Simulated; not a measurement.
An input:

```yaml
crystal:
  lattice:
    - [-1.4423515641, 1.4423515641, 1.4423515641]
    - [1.4423515641, -1.4423515641, 1.4423515641]
    - [1.4423515641, 1.4423515641, -1.4423515641]
  atoms:
    - { symbol: Cu, position: [0.0, 0.0, 0.0] }
hamiltonian:
  xc: pbe
  pseudopotentials:
    kind: paw_fr
    paw:
      Cu: "pseudopotentials/Cu.paw"
basis:
  ecutwfc: 420
  fft_grid_basis: typed
kpoints:
  mp_grid: { grid: [15, 15, 15], shift: [0, 0, 0] }
magnetization:
  noncollinear: true
  spin_orbit: true
scf:
  occupations: { method: fermi_dirac, width: 0.1 }
```

and its output:

```
Engine: dft, x86_64-unknown-linux-gnu
Pseudopotentials: kind: paw_fr
Pseudopotential: Cu, paw_fr, valence charge 19, recommended cutoff 420 eV (normal) 
Functional definition: PBE
  parameter kappa = 0.804
  parameter beta = 0.06672455060314922
  exchange = pbe_x(kappa = kappa, mu = beta*pi^2/3)
  correlation = pbe_c(beta = beta)
non-collinear run that drives no moment, with spin-orbit: no starting moment large enough to seed its density (crystal.atoms[].spin), no starting occupations that ask for one, no magnetisation constraint and no magnetic field, so the semilocal B_xc is pinned to zero
Crystal: 1 atoms, lattice volume = 12.003 Å³
Basis set: ecut = 420 eV, 225 PW (Γ)
Bands: 28, of which v1, the nominal top of the filled ones, is band 19 counted from 1 (18 counted from 0)
Symmetry: 48 space group operations + 48 with time reversal
Magnetic group: BNS 229.141 (UNI 1643), of the structure as read, at distance tolerance 2.3e-5 Å
k-points: 120 of 3375
Projection manifold: j_resolved (fully-relativistic pseudo-atomic orbitals)
Non-local potential: Cu, projectors of the file, l = 0: 3, l = 1: 4, l = 2: 6, l = 3: 2
PAW form: soft (Blöchl's): semilocal exchange-correlation on the pseudo side does not see the compensation charge
PAW one-centre angular grid: Cu, 590 points (default); XC on 64 Gauss nodes
Initial density: superposition of atomic densities (chi_scale 0.1, normalization cell)
Initial wavefunctions: pseudopotential atomic-orbital guess
Functional: x = pbe(κ = 0.804, μ = 0.2195149727645171), c = pbe(β = 0.06672455060314922)
SCF iter   1: F=—  HF=-6626.413431 eV  |F-HF|=—  |Δ(HF+E_count)|=         —  Δρ=2.55e-1  dr2=4.85e0  dr2_m=0.00e0 (ungated)  ethr=3.10e-3  |M|=0.00e0 ∫|m|=0.00e0 μB  |m|>n=0.0e0 m-floor=0.0e0 τ_xc=0.0e0  β_m=0.30  ⟨swp⟩=6.1  Hψ=7966  notcnv=0  defer=48
SCF iter   2: F=—  HF=-6625.740309 eV  |F-HF|=—  |Δ(HF+E_count)|=   6.73e-1  Δρ=8.23e-2  dr2=3.36e-1  dr2_m=0.00e0 (ungated)  ethr=3.10e-3  |M|=0.00e0 ∫|m|=0.00e0 μB  |m|>n=0.0e0 m-floor=0.0e0 τ_xc=0.0e0  β_m=0.27  ⟨swp⟩=2.7  Hψ=3778  notcnv=0  defer=332
SCF iter   3: F=—  HF=-6625.541570 eV  |F-HF|=—  |Δ(HF+E_count)|=   1.99e-1  Δρ=2.32e-2  dr2=5.74e-2  dr2_m=0.00e0 (ungated)  ethr=1.77e-3  |M|=0.00e0 ∫|m|=0.00e0 μB  |m|>n=0.0e0 m-floor=0.0e0 τ_xc=0.0e0  β_m=0.44  ⟨swp⟩=2.1  Hψ=3043  notcnv=0  defer=332
SCF iter   4: F=—  HF=-6625.514249 eV  |F-HF|=—  |Δ(HF+E_count)|=   2.73e-2  Δρ=6.38e-3  dr2=4.10e-3  dr2_m=0.00e0 (ungated)  ethr=3.02e-4  |M|=0.00e0 ∫|m|=0.00e0 μB  |m|>n=0.0e0 m-floor=0.0e0 τ_xc=0.0e0  β_m=0.58  ⟨swp⟩=2.9  Hψ=2685  notcnv=0  defer=332
SCF iter   5: F=—  HF=-6625.513087 eV  |F-HF|=—  |Δ(HF+E_count)|=   1.16e-3  Δρ=8.47e-4  dr2=2.35e-5  dr2_m=0.00e0 (ungated)  ethr=2.16e-5  |M|=0.00e0 ∫|m|=0.00e0 μB  |m|>n=0.0e0 m-floor=0.0e0 τ_xc=0.0e0  β_m=0.79  ⟨swp⟩=1.5  Hψ=1795  notcnv=0  defer=332
SCF iter   6: F=—  HF=-6625.513102 eV  |F-HF|=—  |Δ(HF+E_count)|=   1.58e-5  Δρ=2.15e-4  dr2=2.84e-6  dr2_m=0.00e0 (ungated)  ethr=1.24e-7  |M|=0.00e0 ∫|m|=0.00e0 μB  |m|>n=0.0e0 m-floor=0.0e0 τ_xc=0.0e0  β_m=0.75  ⟨swp⟩=2.0  Hψ=2210  notcnv=0  defer=332
SCF iter   7: F=-6625.513102 eV  HF=-6625.513102 eV  |F-HF|=2.22e-8  |Δ(HF+E_count)|=   1.70e-7  Δρ=2.51e-5  dr2=3.50e-8  dr2_m=0.00e0 (ungated)  ethr=5.26e-10  |M|=0.00e0 ∫|m|=0.00e0 μB  |m|>n=0.0e0 m-floor=0.0e0 τ_xc=0.0e0  ⟨swp⟩=1.9  Hψ=4594  notcnv=0
SCF 1 converged in 7 iterations: F = -6625.513102 eV  dr2 = 3.50e-8
SCF converged after 7 iterations
Magnetization: |M| = 0.0000 μB,  M = (+0.0000, +0.0000, +0.0000) μB
Absolute magnetization: 0.0000 μB (∫|m|)
  site 0: m = (+0.0000, +0.0000, +0.0000) μB, |m| = 0.0000 μB  (R = 1.03 Å)
Free energy (F): -6625.513102 eV
Harris-Foulkes:  -6625.513102 eV  (|F-HF|=2.22e-8)
Internal energy: -6625.503325 eV  (E = F + TS)
E sigma→0 (E₀):  -6625.508214 eV
Entropy (-TS):   -0.009777 eV (-9.777 meV/atom)
Fermi energy:    16.398519 eV
--- Per-component energies (eV) ---
  E_band       = -365.214395
  E_kinetic    = 299.792840
  E_local      = -4079.250634  (includes V_loc(G=0)·N_el)
  E_nonlocal   = 389.491938
  E_hartree    = 1796.054766
  E_xc         = -89.445989
  E_vxc        = -115.419865  (∫ρ·V_xc dr)
  E_paw        = -1663.173890  (= ΣΔE_a)
  E_vpaw       = -451.922875  (= ΣTr[D̂ρ^β])
  E_aug_tail   = 0.000310  (compensation charges beyond the density's cutoff)
  E_ewald      = -3278.972665
  E_smearing   = -0.009777  (= −TS)
  E_closure    = 0.000000  (closes the sum)
  Σ components = -6625.513102   (vs F -6625.513102, Δ=0.00e0)
```

The run behind this needed 8.5 s of wall time on one thread (processor not recorded). The program was a development build.
